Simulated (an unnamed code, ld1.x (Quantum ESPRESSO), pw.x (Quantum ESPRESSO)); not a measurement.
# From atom to crystal: ultrasoft potential for Cu (Z = 29)

copper, ultrasoft, made with ld1.x (Quantum ESPRESSO) 7.5 (PBE, scalar-relativistic). Core [Ar], reference 3d10 4s1 4p0. Waves: 4s (bound): rcut 2.30, rcutus 2.50 bohr; 4s channel at 4.25 Ry: rcut 2.30, rcutus 2.50 bohr; 4p (bound, empty): rcut 3.50, rcutus 4.25 bohr; 4p channel at 1.95 Ry: rcut 3.50, rcutus 4.25 bohr; 3d (bound): rcut 1.10, rcutus 1.55 bohr; 3d channel at 1.15 Ry: rcut 1.10, rcutus 1.55 bohr. Local part: all-electron potential smoothed inside 1.40 bohr (lloc = -2). Core correction: none. Augmentation charge: PSQ, inside the norm-conserving radii.

Atomic tests: cutoffs needed: 45 Ry and 80 Ry (the cutoffs (Ry, on a coarse ladder) from which the occupation-weighted sum of valence levels, in a spherical-Bessel basis at the reference potential, stays within 10 and 1 mRy of its value at 400 Ry); ghost test: no extra level below or beside the all-electron valence levels (s, p, d, f tested) (spherical-Bessel basis up to 400 Ry, 20 bohr box); largest excitation error: -102 meV (all-electron minus pseudo) for 3d7 4s0 4p0, out of 7 test configurations.

Crystal test: bcc Cu in pw.x 7.5, no spin, 16³ k-points, Fermi–Dirac smearing 0.01 Ry, cutoffs 100/800 Ry. The reference is all-electron LAPW (unnamed code) with the same functional, mesh and smearing; V0 and B0 come from Birch–Murnaghan fits to the pressures at five volumes. Errors are pseudo minus all-electron; Δ is the rms difference of the E(V) curves that follow from these fits, minima aligned, over ±6 % about the mean V0. Mesh and smearing are coarse, so the numbers serve the comparison and aren't converged zero-temperature values; the lattice is a test structure that the element need not adopt.

| V (Å³/atom) | P all-electron (GPa) | P pseudo (GPa) |
| --- | --- | --- |
| 11.418 | 7.97 | 13.29 |
| 11.719 | 3.63 | 7.63 |
| 12.019 | -0.10 | 2.96 |
| 12.319 | -3.30 | -0.67 |
| 12.620 | -6.04 | -3.50 |

All-electron: a0 = 2.885 Å (V0 = 12.01 Å³/atom), B0 = 138.4 GPa.

Pseudopotential: mean pressure error (GPa): +3.51; a0 (Å): 2.905; a0 error (%): +0.69; B0 error (%): -0.3; Δ (meV/atom): 8.3. The largest radius (4.25 bohr) exceeds half the bond length (2.36 bohr), so the spheres overlap, which is one possible source of error among others. This is a poor potential for the solid.

Task: At the middle volume, how do free energy and pressure move when the wave cutoff is lowered (ecutrho held at 800 Ry)?

Result:

| cutoff (Ry) | shift of F (meV/atom) | shift of P (GPa) |
| --- | --- | --- |
| 45 | +150.3 | -10.09 |
| 60 | +45.2 | -1.52 |
| 80 | +2.9 | +0.10 |

Input at the middle volume:

```
&control
  calculation='scf', prefix='x', pseudo_dir='./', outdir='./tmp', tstress=.true., disk_io='none'
/
&system
  ibrav=0, nat=1, ntyp=1, ecutwfc=100, ecutrho=800, nbnd=13,
  occupations='smearing', smearing='fd', degauss=0.01
/
&electrons
  conv_thr=1e-09, mixing_beta=0.4, electron_maxstep=70
/
ATOMIC_SPECIES
Cu 1.0 Cu.UPF
CELL_PARAMETERS angstrom
  -1.44301036 1.44301036 1.44301036
  1.44301036 -1.44301036 1.44301036
  1.44301036 1.44301036 -1.44301036
ATOMIC_POSITIONS crystal
Cu 0.0000 0.0000 0.0000
K_POINTS automatic
16 16 16 0 0 0
```

```bash
pw.x < Cu.scf.in > Cu.scf.out
```

Lines of the output:

```
Message from routine setup:
     using ibrav=0 with symmetry is DISCOURAGED, use correct ibrav instead
     lattice parameter (alat)  =       4.7231  a.u.
     unit-cell volume          =      81.1082 (a.u.)^3
     number of electrons       =        11.00
     number of Kohn-Sham states=           13
     kinetic-energy cutoff     =     100.0000  Ry
     charge density cutoff     =     800.0000  Ry
     scf convergence threshold =      1.0E-09
     Exchange-correlation= PBE
     number of k points=   145  Fermi-Dirac smearing, width (Ry)=  0.0100
     iteration #  1     ecut=   100.00 Ry     beta= 0.40
     total energy              =     -99.56401116 Ry
     estimated scf accuracy    <       0.33752010 Ry
     iteration #  2     ecut=   100.00 Ry     beta= 0.40
     total energy              =     -99.66428958 Ry
     estimated scf accuracy    <       0.18908356 Ry
     iteration #  3     ecut=   100.00 Ry     beta= 0.40
     total energy              =     -99.68560270 Ry
     estimated scf accuracy    <       0.00594655 Ry
     iteration #  4     ecut=   100.00 Ry     beta= 0.40
     total energy              =     -99.67960683 Ry
     estimated scf accuracy    <       0.07007071 Ry
     iteration #  5     ecut=   100.00 Ry     beta= 0.40
     total energy              =     -99.68757595 Ry
     estimated scf accuracy    <       0.00075324 Ry
     iteration #  6     ecut=   100.00 Ry     beta= 0.40
     total energy              =     -99.68800176 Ry
     estimated scf accuracy    <       0.00085281 Ry
     iteration #  7     ecut=   100.00 Ry     beta= 0.40
     total energy              =     -99.68803601 Ry
     estimated scf accuracy    <       0.00014955 Ry
     iteration #  8     ecut=   100.00 Ry     beta= 0.40
     total energy              =     -99.68798096 Ry
     estimated scf accuracy    <       0.00013566 Ry
     [... 2 iterations left out ...]
     iteration # 11     ecut=   100.00 Ry     beta= 0.40
     total energy              =     -99.68801602 Ry
     estimated scf accuracy    <       0.00000004 Ry
     iteration # 12     ecut=   100.00 Ry     beta= 0.40
     total energy              =     -99.68801633 Ry
     estimated scf accuracy    <       0.00000003 Ry
     iteration # 13     ecut=   100.00 Ry     beta= 0.40
     total energy              =     -99.68801628 Ry
     estimated scf accuracy    <       0.00000020 Ry
     iteration # 14     ecut=   100.00 Ry     beta= 0.40
     total energy              =     -99.68801632 Ry
     estimated scf accuracy    <       0.00000003 Ry
     iteration # 15     ecut=   100.00 Ry     beta= 0.40
     total energy              =     -99.68801633 Ry
     estimated scf accuracy    <          4.5E-09 Ry
     iteration # 16     ecut=   100.00 Ry     beta= 0.40
     total energy              =     -99.68801635 Ry
     estimated scf accuracy    <       0.00000001 Ry
     iteration # 17     ecut=   100.00 Ry     beta= 0.40
     total energy              =     -99.68801630 Ry
     estimated scf accuracy    <       0.00000018 Ry
     iteration # 18     ecut=   100.00 Ry     beta= 0.40
     the Fermi energy is    12.4854 ev
!    total energy              =     -99.68801633 Ry
     estimated scf accuracy    <          2.5E-10 Ry
     smearing contrib. (-TS)   =      -0.00167060 Ry
     The total energy is F=E-TS. E is the sum of the following terms:
     one-electron contribution =     -34.51629854 Ry
     hartree contribution      =      31.39221496 Ry
     xc contribution           =     -15.82073226 Ry
     ewald contribution        =     -80.74152988 Ry
     convergence has been achieved in  18 iterations
          total   stress  (Ry/bohr**3)                   (kbar)     P=       29.64
     Message from routine punch:
     Nothing written, as per user request (disk_io='none')
```

The run at the middle volume (145 k-points, 18 iterations) took about 59 s on one core of a shared host (Neoverse-V1, 32 threads, 247 GiB, load 19).
